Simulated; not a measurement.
# InAs: the cell at several levels of theory

Cell and atoms of a free-standing honeycomb monolayer of InAs are relaxed in turn with PBE, r2SCAN, PBEsol, LDA and HSE06. This is a trial cell built on a prototype, not taken from a measured structure, and it needn't be the compound's ground state.

Code: an electronic-structure code. PAW datasets, plane waves, zero pressure. No spin polarisation and no zero-point or thermal motion; the cell was built from a prototype and may be hypothetical.

### 1 The cell

The sheet's in-plane cell has a = 4.195 Å, b = 4.195 Å (γ = 120.0°), and its outermost atoms lie 0.40 Å apart along the normal. Around In lie 3 As at 2.45 Å; around As lie 3 In at 2.45 Å.

Structure file:

```
In As
1.0
     4.19481    0.00000    0.00000
    -2.09741    3.63281    0.00000
     0.00000    0.00000   16.00000
In As
1 1
Direct
  0.33333 0.66667 0.50000
  0.66667 0.33333 0.52500
```
The sheet repeats along a and b alone.

### 2 Relaxing with PBE

File input.yaml:

```yaml
crystal:
  lattice:
    - [4.1948133209, 0.0, 0.0]
    - [-2.0974066604, 3.6328149, 0.0]
    - [0.0, 0.0, 16.0]
  atoms:
    - { symbol: In, position: [0.3333333333, 0.6666666667, 0.5] }
    - { symbol: As, position: [0.6666666667, 0.3333333333, 0.525] }
  periodic: [true, true, false]
kpoints:
  mp_grid: { grid: [6, 6, 1] }
hamiltonian:
  xc: pbe
scf:
  occupations: { method: fermi_dirac, width: 0.02 }
relax:
  f_tol: 0.005
  cell: {}
```

The log of the run:

```text
Warning: crystal.periodic: the lattice vector that does not repeat stood 0.000° off the slab's normal, 16.000 Å along it as the deck builds it. The run solves the slab on a vector along the normal, 24.600 Å long, with every atom where it was (on the deck's vector they left 15.60 Å outside them, and the widest stretch free of ions among them is 0.40 Å). A fractional position that the run reports is one of the run's cell, which starts as this one, and not of the deck's: it goes into a deck with that cell's vectors. The slab on that cell runs as it stands in a deck that lists each atom with its symbol and moment, types crystal.periodic and leaves out crystal.checkpoint, crystal.saddle_side, crystal.structure_sha256, crystal.space_group, crystal.setting, crystal.reduce_to_primitive, crystal.supercell, crystal.defects and each atom's wyckoff. Where those keys changed the vectors of the plane, lay the indices of each lattice_plane and lattice_line anew on these rows. Along the normal they count this vector already. An outside_sphere can name other atoms there (type this run's as sites). In the order of the run's atom list the slab is: crystal.lattice: [[4.1948133209, 0.0, 0.0], [-2.0974066604, 3.6328149, 0.0], [0.0, -0.0, 24.6]]; position: [0.3333333333, 0.6666666667, 0.32520325203252026]; position: [0.6666666667, 0.3333333333, 0.3414634146341463];
crystal.periodic: the lattice vector that does not repeat stood 0.000° off the slab's normal, 16.000 Å along it as the deck builds it. The run solves the slab on a vector along the normal, 24.600 Å long, with every atom where it was (on the deck's vector they left 15.60 Å outside them, and the widest stretch free of ions among them is 0.40 Å). A fractional position that the run reports is one of the run's cell, which starts as this one, and not of the deck's: it goes into a deck with that cell's vectors. The slab on that cell runs as it stands in a deck that lists each atom with its symbol and moment, types crystal.periodic and leaves out crystal.checkpoint, crystal.saddle_side, crystal.structure_sha256, crystal.space_group, crystal.setting, crystal.reduce_to_primitive, crystal.supercell, crystal.defects and each atom's wyckoff. Where those keys changed the vectors of the plane, lay the indices of each lattice_plane and lattice_line anew on these rows. Along the normal they count this vector already. An outside_sphere can name other atoms there (type this run's as sites). In the order of the run's atom list the slab is: crystal.lattice: [[4.1948133209, 0.0, 0.0], [-2.0974066604, 3.6328149, 0.0], [0.0, -0.0, 24.6]]; position: [0.3333333333, 0.6666666667, 0.32520325203252026]; position: [0.6666666667, 0.3333333333, 0.3414634146341463];
Engine: dft, x86_64-unknown-linux-gnu
Pseudopotentials: kind: paw
Pseudopotential: In, paw, valence charge 13, recommended cutoff 420 eV (normal), In.paw
Pseudopotential: As, paw, valence charge 15, recommended cutoff 420 eV (normal), As.paw
Functional definition: PBE
  parameter kappa = 0.804
  parameter beta = 0.06672455060314922
  exchange = pbe_x(kappa = kappa, mu = beta*pi^2/3)
  correlation = pbe_c(beta = beta)
Crystal: 2 atoms, lattice volume = 374.879 Å³
Basis set: ecut = 420 eV, 7205 PW (Γ), exchange–correlation on 60×60×360 points (8 copies of the dense FFT grid, shifted against one another)
Bands: 18, of which v1, the nominal top of the filled ones, is band 14 counted from 1 (13 counted from 0)
Symmetry: 6 space group operations
Space group: P3m1 (ITA 156), of the structure as read, at distance tolerance 7.2e-5 Å
k-points: 7 of 36 (time reversal used)
Non-local potential: In, projectors of the file, l = 0: 2, l = 1: 2, l = 2: 2, l = 3: 2
Non-local potential: As, projectors of the file, l = 0: 2, l = 1: 2, l = 2: 3, l = 3: 1
PAW form: soft (Blöchl's): semilocal exchange-correlation on the pseudo side does not see the compensation charge
PAW one-centre angular grid: In, 590 points (default); XC on 64 Gauss nodes
PAW one-centre angular grid: As, 590 points (default); XC on 64 Gauss nodes
Initial density: superposition of atomic densities (neutral atoms: chi_scale 0, normalization atom), corrected by the library's trained network
Initial wavefunctions: pseudopotential atomic-orbital guess
Functional: x = pbe(κ = 0.804, μ = 0.2195149727645171), c = pbe(β = 0.06672455060314922)
SCF iter   1: F=—  HF=-10453.416144 eV  |F-HF|=—  |Δ(HF+E_count)|=         —  Δρ=1.53e-3  dr2=2.02e-2  ethr=1.77e-3  ⟨swp⟩=10.6  Hψ=895  notcnv=0
preconditioner: auto → Resta (q_TF=auto, 1.771 Å⁻¹)  ε∞=1.3  [insulator: Δε(μ)=0.808 eV  Ē_g=14.157 eV  σ=0.020 eV  W_gap=1.00  n_scr=30 (ndim 8)  ℏωp=8.1 eV  f_vac=0.804  D(μ)=0.00/eV (n_scr^D=0)  ε∞_Penn≈1.3  vacuum switching on, ρ_ref=1.5e-2 e/Å³]
SCF iter   2: F=—  HF=-10453.414680 eV  |F-HF|=—  |Δ(HF+E_count)|=   1.46e-3  Δρ=6.09e-4  dr2=5.83e-3  ethr=7.22e-5  ⟨swp⟩=4.4  Hψ=341  notcnv=0
SCF iter   3: F=—  HF=-10453.414550 eV  |F-HF|=—  |Δ(HF+E_count)|=   1.30e-4  Δρ=3.49e-4  dr2=1.54e-3  ethr=2.08e-5  ⟨swp⟩=3.4  Hψ=240  notcnv=0
SCF iter   4: F=—  HF=-10453.414706 eV  |F-HF|=—  |Δ(HF+E_count)|=   1.56e-4  Δρ=1.74e-4  dr2=2.18e-4  ethr=5.49e-6  ⟨swp⟩=3.9  Hψ=246  notcnv=0
SCF iter   5: F=—  HF=-10453.414861 eV  |F-HF|=—  |Δ(HF+E_count)|=   1.55e-4  Δρ=5.47e-5  dr2=2.08e-5  ethr=7.77e-7  ⟨swp⟩=3.6  Hψ=255  notcnv=0
SCF iter   6: F=—  HF=-10453.414985 eV  |F-HF|=—  |Δ(HF+E_count)|=   1.24e-4  Δρ=1.15e-5  dr2=6.52e-7  ethr=7.44e-8  ⟨swp⟩=3.4  Hψ=282  notcnv=0
SCF iter   7: F=-10453.414992 eV  HF=-10453.414992 eV  |F-HF|=1.42e-8  |Δ(HF+E_count)|=   7.00e-6  Δρ=3.08e-6  dr2=2.80e-8  ethr=3.57e-10  ⟨swp⟩=7.0  Hψ=616  notcnv=0
SCF 1 converged in 7 iterations: F = -10453.414992 eV  dr2 = 2.80e-8
relax step   1: F+E_penalty+E_count = -10453.41499164 eV  Δ(F+E_penalty+E_count) = +0.000e0 eV  max|allowed force component| = 6.231e-1 eV/Å  Δτ_max = 0.0000 Å  P = +4.232 N/m  Ω = 374.879 Å³  fix = [c, alpha, beta]  reactions: c +0.000 N/m  (7 SCF iters, dr2 threshold 1.00e-7 eV, accepted)
Crystal: 2 atoms, lattice volume = 397.921 Å³
Basis set: ecut = 420 eV, 7757 PW (Γ), exchange–correlation on 60×60×360 points (8 copies of the dense FFT grid, shifted against one another)
Initial density: handed on by an earlier stage of this run
Initial wavefunctions: those handed on with the density
iter 1 solved again at ethr=1.11e-4 eV; its pass at ethr=3.10e-3 eV (dr2=3.10e-2 eV) is discarded
SCF iter   1: F=—  HF=-10453.636239 eV  |F-HF|=—  |Δ(HF+E_count)|=         —  Δρ=2.22e-3  dr2=3.05e-2  ethr=1.11e-4  ⟨swp⟩=2.3  Hψ=1109  notcnv=0
preconditioner: auto → Resta (q_TF=auto, 1.753 Å⁻¹)  ε∞=1.3  [insulator: Δε(μ)=0.630 eV  Ē_g=13.872 eV  σ=0.020 eV  W_gap=1.00  n_scr=30 (ndim 8)  ℏωp=7.9 eV  f_vac=0.802  D(μ)=0.00/eV (n_scr^D=0)  ε∞_Penn≈1.3  vacuum switching on, ρ_ref=1.4e-2 e/Å³]
SCF iter   2: F=—  HF=-10453.628936 eV  |F-HF|=—  |Δ(HF+E_count)|=   7.30e-3  Δρ=8.04e-4  dr2=5.87e-3  ethr=1.09e-4  ⟨swp⟩=3.7  Hψ=276  notcnv=0
SCF iter   3: F=—  HF=-10453.628480 eV  |F-HF|=—  |Δ(HF+E_count)|=   4.56e-4  Δρ=5.25e-4  dr2=2.68e-3  ethr=2.10e-5  ⟨swp⟩=4.7  Hψ=323  notcnv=0
SCF iter   4: F=—  HF=-10453.628141 eV  |F-HF|=—  |Δ(HF+E_count)|=   3.39e-4  Δρ=2.44e-4  dr2=2.28e-4  ethr=9.57e-6  ⟨swp⟩=2.3  Hψ=181  notcnv=0
SCF iter   5: F=—  HF=-10453.628179 eV  |F-HF|=—  |Δ(HF+E_count)|=   3.76e-5  Δρ=8.28e-5  dr2=2.38e-5  ethr=8.15e-7  ⟨swp⟩=2.9  Hψ=242  notcnv=0
SCF iter   6: F=—  HF=-10453.628326 eV  |F-HF|=—  |Δ(HF+E_count)|=   1.47e-4  Δρ=1.66e-5  dr2=1.17e-6  ethr=8.49e-8  ⟨swp⟩=2.7  Hψ=185  notcnv=0
SCF iter   7: F=-10453.628327 eV  HF=-10453.628327 eV  |F-HF|=4.37e-8  |Δ(HF+E_count)|=   8.97e-7  Δρ=2.88e-6  dr2=3.41e-8  ethr=7.14e-10  ⟨swp⟩=6.4  Hψ=566  notcnv=0
SCF 2 converged in 7 iterations: F = -10453.628327 eV  dr2 = 3.41e-8
relax step   2: F+E_penalty+E_count = -10453.62832717 eV  Δ(F+E_penalty+E_count) = -2.133e-1 eV  max|allowed force component| = 2.852e-1 eV/Å  Δτ_max = 0.0750 Å  P = +0.929 N/m  Ω = 397.921 Å³  energy of the carried Pulay correction = -7.522e-4 eV  fix = [c, alpha, beta]  reactions: c +0.000 N/m  (7 SCF iters, dr2 threshold 2.00e-7 eV, accepted)
Crystal: 2 atoms, lattice volume = 401.385 Å³
Basis set: ecut = 420 eV, 7925 PW (Γ), exchange–correlation on 60×60×360 points (8 copies of the dense FFT grid, shifted against one another)
iter 1 solved again at ethr=7.21e-5 eV; its pass at ethr=3.10e-3 eV (dr2=2.02e-2 eV) is discarded
SCF iter   1: F=—  HF=-10453.649114 eV  |F-HF|=—  |Δ(HF+E_count)|=         —  Δρ=2.18e-3  dr2=2.01e-2  ethr=7.21e-5  ⟨swp⟩=2.4  Hψ=985  notcnv=0
preconditioner: auto → Resta (q_TF=auto, 1.750 Å⁻¹)  ε∞=1.3  [insulator: Δε(μ)=0.911 eV  Ē_g=13.632 eV  σ=0.020 eV  W_gap=1.00  n_scr=42 (ndim 8)  ℏωp=7.9 eV  f_vac=0.795  D(μ)=0.00/eV (n_scr^D=0)  ε∞_Penn≈1.3  vacuum switching on, ρ_ref=1.3e-2 e/Å³]
SCF iter   2: F=—  HF=-10453.642907 eV  |F-HF|=—  |Δ(HF+E_count)|=   6.21e-3  Δρ=8.94e-4  dr2=2.36e-3  ethr=7.16e-5  ⟨swp⟩=3.7  Hψ=256  notcnv=0
SCF iter   3: F=—  HF=-10453.642535 eV  |F-HF|=—  |Δ(HF+E_count)|=   3.71e-4  Δρ=2.81e-4  dr2=5.29e-4  ethr=8.43e-6  ⟨swp⟩=3.3  Hψ=303  notcnv=0
SCF iter   4: F=—  HF=-10453.642475 eV  |F-HF|=—  |Δ(HF+E_count)|=   6.00e-5  Δρ=1.43e-4  dr2=4.49e-4  ethr=1.89e-6  ⟨swp⟩=3.6  Hψ=293  notcnv=0
SCF iter   5: F=—  HF=-10453.642430 eV  |F-HF|=—  |Δ(HF+E_count)|=   4.49e-5  Δρ=5.47e-5  dr2=8.29e-6  ethr=1.60e-6  ⟨swp⟩=2.0  Hψ=147  notcnv=0
SCF iter   6: F=—  HF=-10453.642543 eV  |F-HF|=—  |Δ(HF+E_count)|=   1.12e-4  Δρ=1.07e-5  dr2=4.17e-7  ethr=2.96e-8  ⟨swp⟩=2.9  Hψ=210  notcnv=0
SCF iter   7: F=-10453.642543 eV  HF=-10453.642543 eV  |F-HF|=2.61e-8  |Δ(HF+E_count)|=   3.43e-7  Δρ=2.76e-6  dr2=2.03e-8  ethr=7.14e-10  ⟨swp⟩=6.4  Hψ=540  notcnv=0
SCF 3 converged in 7 iterations: F = -10453.642543 eV  dr2 = 2.03e-8
relax step   3: F+E_penalty+E_count = -10453.64254324 eV  Δ(F+E_penalty+E_count) = -1.422e-2 eV  max|allowed force component| = 2.321e-1 eV/Å  Δτ_max = 0.1037 Å  P = -0.041 N/m  Ω = 401.385 Å³  energy of the carried Pulay correction = -8.614e-4 eV  fix = [c, alpha, beta]  reactions: c -0.000 N/m  (7 SCF iters, dr2 threshold 2.00e-7 eV, accepted)
[... 11 lines left out ...]
relax step   4: F+E_penalty+E_count = -10453.65255602 eV  Δ(F+E_penalty+E_count) = -1.001e-2 eV  max|allowed force component| = 2.950e-2 eV/Å  Δτ_max = 0.0507 Å  P = +0.166 N/m  Ω = 403.001 Å³  energy of the carried Pulay correction = -9.120e-4 eV  fix = [c, alpha, beta]  reactions: c +0.000 N/m  (6 SCF iters, dr2 threshold 2.00e-7 eV, accepted)
[... 11 lines left out ...]
relax step   5: F+E_penalty+E_count = -10453.65293590 eV  Δ(F+E_penalty+E_count) = -3.799e-4 eV  max|allowed force component| = 4.924e-3 eV/Å  Δτ_max = 0.0034 Å  P = +0.070 N/m  Ω = 403.981 Å³  energy of the carried Pulay correction = -9.426e-4 eV  fix = [c, alpha, beta]  reactions: c +0.000 N/m  (6 SCF iters, dr2 threshold 6.36e-8 eV, accepted)
[... 9 lines left out ...]
relax step   6: F+E_penalty+E_count = -10453.65299155 eV  Δ(F+E_penalty+E_count) = -5.566e-5 eV  max|allowed force component| = 1.978e-3 eV/Å  Δτ_max = 0.0001 Å  P = +0.007 N/m  Ω = 404.820 Å³  energy of the carried Pulay correction = -9.688e-4 eV  fix = [c, alpha, beta]  reactions: c +0.000 N/m  (5 SCF iters, dr2 threshold 1.13e-8 eV, accepted)
Initial wavefunctions: pseudopotential atomic-orbital guess (no wavefunctions were taken with the density)
iter 1 solved again at ethr=1.91e-7 eV; its pass at ethr=3.10e-3 eV (dr2=5.36e-5 eV) is discarded
SCF iter   1: F=—  HF=-10453.653661 eV  |F-HF|=—  |Δ(HF+E_count)|=         —  Δρ=4.36e-5  dr2=1.33e-6  ethr=1.91e-7  ⟨swp⟩=5.7  Hψ=1367  notcnv=0
preconditioner: auto → Resta (q_TF=auto, 1.748 Å⁻¹)  ε∞=1.3  [insulator: Δε(μ)=0.803 eV  Ē_g=13.629 eV  σ=0.020 eV  W_gap=1.00  n_scr=42 (ndim 8)  ℏωp=7.8 eV  f_vac=0.798  D(μ)=0.00/eV (n_scr^D=0)  ε∞_Penn≈1.3  vacuum switching on, ρ_ref=1.3e-2 e/Å³]
SCF iter   2: F=—  HF=-10453.653840 eV  |F-HF|=—  |Δ(HF+E_count)|=   1.79e-4  Δρ=2.03e-5  dr2=2.97e-7  ethr=4.76e-9  ⟨swp⟩=2.4  Hψ=257  notcnv=0
SCF iter   3: F=—  HF=-10453.653872 eV  |F-HF|=—  |Δ(HF+E_count)|=   3.19e-5  Δρ=5.49e-6  dr2=1.89e-8  ethr=1.06e-9  ⟨swp⟩=2.7  Hψ=205  notcnv=0
SCF iter   4: F=—  HF=-10453.653877 eV  |F-HF|=—  |Δ(HF+E_count)|=   4.68e-6  Δρ=5.03e-7  dr2=5.60e-10  ethr=6.73e-11  ⟨swp⟩=3.4  Hψ=296  notcnv=0
SCF iter   5: F=—  HF=-10453.653877 eV  |F-HF|=—  |Δ(HF+E_count)|=   3.53e-8  Δρ=1.69e-7  dr2=7.18e-10  ethr=2.00e-12  ⟨swp⟩=2.7  Hψ=234  notcnv=0
SCF iter   6: F=—  HF=-10453.653877 eV  |F-HF|=—  |Δ(HF+E_count)|=  8.44e-10  Δρ=6.55e-8  dr2=8.73e-11  ethr=2.00e-12  ⟨swp⟩=3.3  Hψ=250  notcnv=0
SCF iter   7: F=-10453.653877 eV  HF=-10453.653877 eV  |F-HF|=2.69e-10  |Δ(HF+E_count)|=  5.60e-10  Δρ=1.98e-8  dr2=1.24e-12  ethr=1.00e-12  ⟨swp⟩=10.6  Hψ=771  notcnv=0
SCF 7 converged in 7 iterations: F = -10453.653877 eV  dr2 = 1.24e-12
relax step   7: F+E_penalty+E_count = -10453.65387664 eV  Δ(F+E_penalty+E_count) = -8.851e-4 eV  max|allowed force component| = 2.129e-3 eV/Å  Δτ_max = 0.0000 Å  P = +0.005 N/m  Ω = 404.820 Å³  fix = [c, alpha, beta]  reactions: c +0.000 N/m  stress off target by 5.17e-3 N/m on what of the cell is left free  SCF on the basis re-selected at this cell (its energy is not comparable with the rows above)  (7 SCF iters)
basis re-selected at this cell: Δ(F+E_penalty+E_count) = -8.851e-4 eV, ΔP = -0.002 N/m vs the last step (what re-selecting the basis moved, of the pressure what is left beyond the Pulay correction that the steps carried, after the strain that the cell walked since its last selection, with what the two solves' SCF thresholds leave and, on support functions, any second-order correction that the steps lacked; it is no measure of the basis error at this ecutwfc). This SCF's stress stands 5.17e-3 N/m from its target on what of the cell is left free (relax.cell.stress_2d_tol is 5.00e-2 N/m) and its largest allowed force component is 2.13e-3 eV/Å (relax.f_tol is 5.00e-3 eV/Å): within both
SCF converged after 7 iterations
Free energy (F): -10453.653877 eV
Harris-Foulkes:  -10453.653877 eV  (|F-HF|=2.69e-10)
Internal energy: -10453.653877 eV  (E = F + TS)
E sigma→0 (E₀):  -10453.653877 eV
Fermi energy:    -4.611534 eV
--- Per-component energies (eV) ---
  E_band       = -655.218952
  E_kinetic    = 343.860262
  E_local      = -26679.106130  (includes V_loc(G=0)·N_el)
  E_nonlocal   = -303.933133
  E_hartree    = 13115.294751
  E_xc         = -293.284930
  E_vxc        = -176.696102  (∫ρ·V_xc dr)
  E_paw        = -5989.213683  (= ΣΔE_a)
  E_vpaw       = -69.933380  (= ΣTr[D̂ρ^β])
  E_aug_tail   = 0.000035  (compensation charges beyond the density's cutoff)
  E_ewald      = 9352.728952
  E_smearing   = -0.000000  (= −TS)
  E_closure    = -0.000000  (closes the sum)
  Σ components = -10453.653877   (vs F -10453.653877, Δ=0.00e0)
--- Forces (eV/Å), atoms counted from 1 ---
  atom   1  In     0.00000000    -0.00000000     0.00212863
  atom   2  As     0.00000000     0.00000000    -0.00212864
  max |Σ_I F_I| component: 8.79e-9 eV/Å
--- 2D stress c σ (N/m, compression-positive) ---
        0.005174       0.000000      -0.000000
        0.000000       0.005174      -0.000000
       -0.000000      -0.000000       0.000000
  P = ½ c Tr σ = 0.0052 N/m
--- Band table (eV; the first three rows and the last of 7) ---
  k-point 0: bands = ["-39.4420", "-39.4420", "-39.4111", "-39.4111", "-39.4060", "-19.0765", "-18.9695", "-18.9695", "-18.8889", "-18.8889", "-15.3569", "-7.2627", "-5.0251", "-5.0251", "-4.2221", "-1.8020 (-1.8021°)", "-0.2381", "-0.0462"]
  k-point 1: bands = ["-39.4421", "-39.4420", "-39.4111", "-39.4110", "-39.4059", "-19.0730", "-18.9778", "-18.9647", "-18.8927", "-18.8810", "-15.1539", "-7.7089", "-6.1251", "-5.4044", "-2.9682", "-1.6150 (-1.6150°)", "-0.3708", "0.0513"]
  k-point 2: bands = ["-39.4423", "-39.4419", "-39.4111", "-39.4110", "-39.4058", "-19.0772", "-18.9836", "-18.9585", "-18.8997", "-18.8614", "-14.6512", "-9.2115", "-5.9915", "-5.8598", "-2.9305", "-1.9758", "0.1277", "0.9174"]
  k-point 6: bands = ["-39.4422", "-39.4420", "-39.4112", "-39.4110", "-39.4057", "-19.0727", "-18.9842", "-18.9616", "-18.8988", "-18.8579", "-14.1406", "-9.9881", "-7.5388", "-5.0331", "-3.2202", "0.0882", "0.6400", "1.1703"]
  ° read free of the cell's end (the report's vacuum.weakly_bound_levels)
--- Relaxed structure (6 steps of the walk, 6 accepted, 1 SCFs on fresh bases) ---
  F+E_penalty+E_count = -10453.65387664 eV   max|allowed force component| = 2.129e-3 eV/Å   (the final SCF, on the basis selected at the relaxed cell)
  cell:  # Å, volume = 404.8203 Å³
    - [4.3591146255541755, -2.9998316314205936e-11, 3.1096355171859113e-81]
    - [-2.1795573127511085, 3.775104003753206, -8.768445856673801e-82]
    - [1.823609964765689e-80, 4.590968852676211e-81, 24.6]
  atoms:
    - { symbol: In, position: [0.3333333333333333, 0.6666666666666666, 0.31985538334026553] }
    - { symbol: As, position: [0.6666666666666666, 0.33333333333333326, 0.3468112833264011] }
```

Run time: 39 s. Hardware: 1 × NVIDIA H100 80GB HBM3 with 2 threads of AMD EPYC 7R13 (Zen 3), shared host; peak host memory 1.3 GiB.

The steps:

```csv
step,energy change (meV/atom),largest force (eV/Å),area (Å²/atom)
1,0.0,0.6231,7.619
2,-106.7,0.2852,8.088
3,-113.8,0.2321,8.158
4,-118.8,0.0295,8.191
5,-119.0,0.0049,8.211
6,-119.0,0.0020,8.228
7,-119.4,0.0021,8.228
```

The table lists every geometry solved, with passes on a fresh basis, whose energies don't compare exactly with the rows above.

|  | before | after | change |
| --- | --- | --- | --- |
| a (Å) | 4.195 | 4.359 | +3.92 % |
| area (Å²/atom) | 7.619 | 8.228 | +7.99 % |
| shortest distance (Å) | 2.455 | 2.603 | +6.03 % |
| thickness (Å) | 0.400 | 0.663 | +0.263 Å |

(Continued in part 2 of 3.)
